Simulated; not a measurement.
# TlF: a sweep of one setting

```xyz
2
Lattice="0.0000 3.0790 3.0790 3.0790 0.0000 3.0790 3.0790 3.0790 0.0000" Properties=species:S:1:pos:R:3 pbc="T T T"
Tl    0.0000    0.0000    0.0000
F     1.5395    1.5395    1.5395
```

Atoms are numbered in the order listed.

The conventional cell has a = 6.158 Å, b = 6.158 Å, c = 6.158 Å, α = 90.00°, β = 90.00°, γ = 90.00°. Around Tl (atom 1) lie 4 F at 2.67 Å. Around F (atom 2) lie 4 Tl at 2.67 Å.

The cell was built from the zincblende type and relaxed in the same program, and has space group F-43m; it needn't be a known or the stable phase.

No spin–orbit coupling, which matters for the heavy atoms here.

All numbers below come from DFT, PBE, all-electron LAPW, scalar-relativistic.

Sampling and basis: a Γ-centred 13×13×13 k mesh, Fermi–Dirac smearing of 0.05 eV, basis error target 0.5 meV/atom, no spin polarisation. One setting is then changed at a time.

```tsv
basis error target (meV/atom)	free energy less the base's (meV/atom)	P (GPa)	gap on the mesh (eV)	cutoff chosen (eV)
0.5 (base)	0.0	0.02	3.240	258
3	0.8	0.02	3.240	210
10	3.2	0.03	3.240	180
30	10.1	0.07	3.240	153
0.1	-0.1	0.02	3.240	304
```

Cost: 5 timed runs behind this (inputs of 2 atoms) needed 22 to 86 s of wall time each (median 37 s), on one thread (processor not recorded). The program was a development build.
